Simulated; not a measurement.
# AcCl3 (ReO3 type): other levels of theory at one geometry, part 2 of 2

Aim: keep the cell of AcCl3 (ReO3 type) fixed and change the level of theory, to see how the gap and the pressure move. The start comes from a prototype table, not from a measured structure.

DFT at several levels, plane waves, PAW. The steps go on from the part before.

## 3. r²SCAN

Input file input.yaml:

```yaml
crystal:
  lattice:
    - [5.7756160441, 0.0, 0.0]
    - [0.0, 5.7756160441, 0.0]
    - [0.0, 0.0, 5.7756160441]
  atoms:
    - { symbol: Ac, position: [0.0, 0.0, 0.0] }
    - { symbol: Cl, position: [0.5, 0.0, 0.0] }
    - { symbol: Cl, position: [0.0, 0.0, 0.5] }
    - { symbol: Cl, position: [0.0, 0.5, 0.0] }
basis:
  ecutwfc: 600
  ecutrho_ratio: 5
kpoints:
  mp_grid: { grid: [4, 4, 4] }
hamiltonian:
  xc: r2scan
scf:
  occupations: { method: gaussian, width: 0.05 }
output:
  forces: true
  stress: true
  eigenvalues: true
  populations: true
  hubbard: { sites: [{ species: Ac, l: f }] }
  write_density: true
  write_potential: true
  elf: true
  volumetric_format: npy
```

Command:

```
$ dft run input.yaml --threads 2 --pin off --max-ram 3072MiB --backend cpu --events-out ev --progress --plain --runs-dir out
```

What it wrote (excerpt; [...] marks lines left out):

```text
Warning: RAYON_NUM_THREADS=2 ignored (pool sized by the plan → 2); use --threads N
Ac: projections on atomic orbitals take those of the free atom [Xe 4f14] 5d10 5f0 6s2 6p6 6d1 7s2, of charge +0.00 (hamiltonian.pseudopotentials.projection_atoms); the dataset's partial waves leave at most 8.6e-6 of an orbital's norm unspanned inside its sphere
[...]
Pseudopotentials: kind: paw
Pseudopotential: Ac, paw, valence charge 21, recommended cutoff 590 eV (normal), Ac.paw
Pseudopotential: Cl, paw, valence charge 7, recommended cutoff 500 eV (meta_gga), Cl.paw
Functional definition: r2SCAN
[...]
Crystal: 4 atoms, lattice volume = 192.662 Å³
Basis set: ecut = 600 eV, 6451 PW (Γ), exchange–correlation on 216×216×216 points (64 copies of the dense FFT grid, shifted against one another)
Bands: 26, of which v1, the nominal top of the filled ones, is band 21 counted from 1 (20 counted from 0)
Symmetry: 48 space group operations
Space group: Pm-3m (ITA 221), of the structure as read, at distance tolerance 5.8e-5 Å
k-points: 10 of 64
[...]
WARN: The output density's exchange-correlation potential varies sharply where the density is thin. Do not read a vacuum level from v_tot or v_xc, or from such a field of the output density. On a cell that repeats whose density bears no net charge and no dipole along the vacuum's axis use [...]
--- Forces (eV/Å), atoms counted from 1 ---
  atom   1  Ac     0.00000000    -0.00000000    -0.00000000
  atom   2  Cl    -0.00000000    -0.00000000     0.00000000
  atom   3  Cl     0.00000000    -0.00000000     0.00000000
  atom   4  Cl     0.00000000     0.00000000     0.00000000
[...]
--- Stress (GPa, compression-positive) ---
       -0.069575       0.000000       0.000000
       -0.000000      -0.069575       0.000000
        0.000000       0.000000      -0.069575
  P = ⅓ Tr σ = -0.0696 GPa (-0.696 kbar)
--- Band table (eV; the first three rows and the last of 10) ---
[... band rows left out ...]
[...]
--- Löwdin populations: 4 sites ---
  site symbol       q [e]
     0     Ac     20.2230
     1     Cl      7.2391
     2     Cl      7.2391
     3     Cl      7.2391
  spilling = 0.001422 (of n_electrons = 42.000000)
--- Occupation matrices: 1 shell (Löwdin-built; ε = 2.00e-2, provisional) ---
  Ac0 f_5F: site group Oh (m-3m)
  Ac0 f_5F -      Tr n = 0.2441  λ = 0.000 0.028 0.028 0.028 0.053 0.053 0.053  [xyz 1.00 (A2u 1.00) A2u(1.00) | 3× z(x2-y2) 0.33 (T2u 1.00) T2u(1.00) | 3× z3 0.33 (T1u 1.00) T1u(1.00)]
  Tr n, λ and their labels are of the run-group-symmetrised matrices; stabiliser: 96 of 96 elements of G0×{1,Θ} (closed), max defect 2.4e-16 at τ = 4.2e-3
```

Run time: 11 s. Hardware: 2 threads of Arm Neoverse V1, shared host; peak memory 1.4 GiB.

Result: volume 48.165 Å³/atom, pressure -0.07 GPa, mesh gap 5.64 eV.

Density in a lattice plane of the grid's cell (edges 5.78 and 5.78 Å, at 0.000 of the third edge), which holds Ac and Cl.

Ten even steps from ' ' (-0.16 e/Å³) to '@' (42.69 e/Å³):
```
::::..                                      ..::
....                                          ..
                                                
                                                
                                                
                                                
                                                
                                                
                                                
                                                
                                                
                                                
                                                
                                                
                                                
                                                
                                                
....                                          ..
::::..                                      ..::
@@::..                                      ..::
```
Columns run along the first of these edges and rows up along the second, over one cell in 24 and 20 even steps from the bottom left corner. Atoms in the plane (fractional): Ac at (0.00, 0.00), Cl at (0.50, 0.00), Cl at (0.00, 0.50).

ELF in the same plane.

Ten even steps from '0' (0.00) to '9' (0.87):
```
014774258997679985247741
457873148999999984137875
777741037999999973014777
554310014789998741001345
221100001467776410000112
665431000023432000013456
999875200000000000257899
999998520000000002589999
579998641000000014689997
258999741000000014799985
579998641000000014689997
999998520000000002589999
999875200000000000257899
665431000023432000013456
221100001467776410000112
554310014789998741001345
777741037999999973014777
457873148999999984137875
014774258997679985247741
002674259984248995247620
```
Columns run along the first of these edges and rows up along the second, over one cell in 24 and 20 even steps from the bottom left corner. Atoms in the plane (fractional): Ac at (0.00, 0.00), Cl at (0.50, 0.00), Cl at (0.00, 0.50).

Both are smooth fields of the valence electrons: close to the nuclei they are not physical.

The highest ELF values outside the cores: 0.88 in the shell around Cl, 0.8 Å from Cl.

## 4. PBEsol

input.yaml, as its differences from that of step 3:

```diff
@@ -16,3 +16,3 @@
 hamiltonian:
-  xc: r2scan
+  xc: pbesol
 scf:
@@ -25,5 +25 @@
   hubbard: { sites: [{ species: Ac, l: f }] }
-  write_density: true
-  write_potential: true
-  elf: true
-  volumetric_format: npy
```

Command:

```
$ dft run input.yaml --threads 2 --pin off --max-ram 3072MiB --backend cpu --events-out ev --progress --plain --runs-dir out
```

What it wrote (excerpt; [...] marks lines left out):

```text
Warning: RAYON_NUM_THREADS=2 ignored (pool sized by the plan → 2); use --threads N
Ac: projections on atomic orbitals take those of the free atom [Xe 4f14] 5d10 5f0 6s2 6p6 6d1 7s2, of charge +0.00 (hamiltonian.pseudopotentials.projection_atoms); the dataset's partial waves leave at most 8.6e-6 of an orbital's norm unspanned inside its sphere
[...]
[... 2 set-up lines as earlier in the session ...]
Pseudopotential: Cl, paw, valence charge 7, recommended cutoff 420 eV (normal), Cl.paw
Functional definition: PBEsol
[...]
Crystal: 4 atoms, lattice volume = 192.662 Å³
Basis set: ecut = 600 eV, 6451 PW (Γ), exchange–correlation on 108×108×108 points (8 copies of the dense FFT grid, shifted against one another)
Bands: 26, of which v1, the nominal top of the filled ones, is band 21 counted from 1 (20 counted from 0)
[... 1 set-up line as earlier in the session ...]
[...]
  atom   3  Cl     0.00000000     0.00000000    -0.00000000
  atom   4  Cl     0.00000000    -0.00000000     0.00000000
[...]
--- Stress (GPa, compression-positive) ---
       -0.997319      -0.000000       0.000000
        0.000000      -0.997319      -0.000000
        0.000000       0.000000      -0.997319
  P = ⅓ Tr σ = -0.9973 GPa (-9.973 kbar)
--- Band table (eV; the first three rows and the last of 10) ---
[... band rows left out ...]
[...]
--- Löwdin populations: 4 sites ---
  site symbol       q [e]
     0     Ac     20.3468
     1     Cl      7.1965
     2     Cl      7.1965
     3     Cl      7.1965
  spilling = 0.001515 (of n_electrons = 42.000000)
--- Occupation matrices: 1 shell (Löwdin-built; ε = 2.00e-2, provisional) ---
  Ac0 f_5F: site group Oh (m-3m)
  Ac0 f_5F -      Tr n = 0.2545  λ = 0.000 0.030 0.030 0.030 0.055 0.055 0.055  [xyz 1.00 (A2u 1.00) A2u(1.00) | 3× z(x2-y2) 0.33 (T2u 1.00) T2u(1.00) | 3× z3 0.33 (T1u 1.00) T1u(1.00)]
  Tr n, λ and their labels are of the run-group-symmetrised matrices; stabiliser: 96 of 96 elements of G0×{1,Θ} (closed), max defect 2.5e-16 at τ = 4.2e-3
```

Wall time 5.5 s (2 threads of Arm Neoverse V1, shared host); peak memory 0.78 GiB.

In short: volume 48.165 Å³/atom, pressure -1.00 GPa, gap on the mesh 4.93 eV.

## 5. LDA

input.yaml, as its differences from that of step 4:

```diff
@@ -16,3 +16,3 @@
 hamiltonian:
-  xc: pbesol
+  xc: lda
 scf:
```

Command:

```
$ dft run input.yaml --threads 2 --pin off --max-ram 3072MiB --backend cpu --events-out ev --progress --plain --runs-dir out
```

What it wrote (excerpt; [...] marks lines left out):

```text
Warning: RAYON_NUM_THREADS=2 ignored (pool sized by the plan → 2); use --threads N
Ac: projections on atomic orbitals take those of the free atom [Xe 4f14] 5d10 5f0 6s2 6p6 6d1 7s2, of charge +0.00 (hamiltonian.pseudopotentials.projection_atoms); the dataset's partial waves leave at most 8.6e-6 of an orbital's norm unspanned inside its sphere
[...]
[... 3 set-up lines as earlier in the session ...]
Functional definition: SPW92
[...]
Crystal: 4 atoms, lattice volume = 192.662 Å³
Basis set: ecut = 600 eV, 6451 PW (Γ)
Bands: 26, of which v1, the nominal top of the filled ones, is band 21 counted from 1 (20 counted from 0)
[... 2 set-up lines as earlier in the session ...]
k-points: 10 of 64
[...]
  atom   3  Cl     0.00000000    -0.00000000     0.00000000
  atom   4  Cl     0.00000000     0.00000000     0.00000000
[...]
--- Stress (GPa, compression-positive) ---
       -1.793117      -0.000000       0.000000
        0.000000      -1.793117       0.000000
        0.000000       0.000000      -1.793117
  P = ⅓ Tr σ = -1.7931 GPa (-17.931 kbar)
--- Band table (eV; the first three rows and the last of 10) ---
[... band rows left out ...]
[...]
--- Löwdin populations: 4 sites ---
  site symbol       q [e]
     0     Ac     20.3827
     1     Cl      7.1845
     2     Cl      7.1845
     3     Cl      7.1845
  spilling = 0.001519 (of n_electrons = 42.000000)
--- Occupation matrices: 1 shell (Löwdin-built; ε = 2.00e-2, provisional) ---
  Ac0 f_5F: site group Oh (m-3m)
  Ac0 f_5F -      Tr n = 0.2565  λ = 0.000 0.031 0.031 0.031 0.055 0.055 0.055  [xyz 1.00 (A2u 1.00) A2u(1.00) | 3× z(x2-y2) 0.33 (T2u 1.00) T2u(1.00) | 3× z3 0.33 (T1u 1.00) T1u(1.00)]
  Tr n, λ and their labels are of the run-group-symmetrised matrices; stabiliser: 96 of 96 elements of G0×{1,Θ} (closed), max defect 2.5e-16 at τ = 4.2e-3
```

It took 5.4 s on 2 threads of Arm Neoverse V1, shared host; peak memory 0.73 GiB.

This gives: volume 48.165 Å³/atom, pressure -1.79 GPa, gap on the mesh 4.80 eV.

## 6. All levels side by side

This closing draws on all 2 parts.

| level | mesh | gap on the mesh (eV) | pressure (GPa) | time |
| --- | --- | --- | --- | --- |
| PBE | 4×4×4 | 5.06 | 0.0 | 31 s* |
| LDA | 4×4×4 | 4.80 | -1.8 | 5.4 s |
| PBEsol | 4×4×4 | 4.93 | -1.0 | 5.5 s |
| PBE+SOC | 4×4×4 | 4.96 | 0.0 | 44 s* |
| r²SCAN | 4×4×4 | 5.64 | -0.1 | 11 s |

Times are on 2 threads of Arm Neoverse V1, shared host. * Includes bands or densities of states.

The pressure runs from -1.8 GPa (LDA) to 0.0 GPa (PBE); a negative pressure means that level wants a smaller cell, a positive one a larger cell. The gap is widest with r²SCAN (5.64 eV) and narrowest with LDA (4.80 eV). Spin–orbit coupling alone moves the gap by -0.10 eV. Total energies of different levels have different zeros and can't be compared.
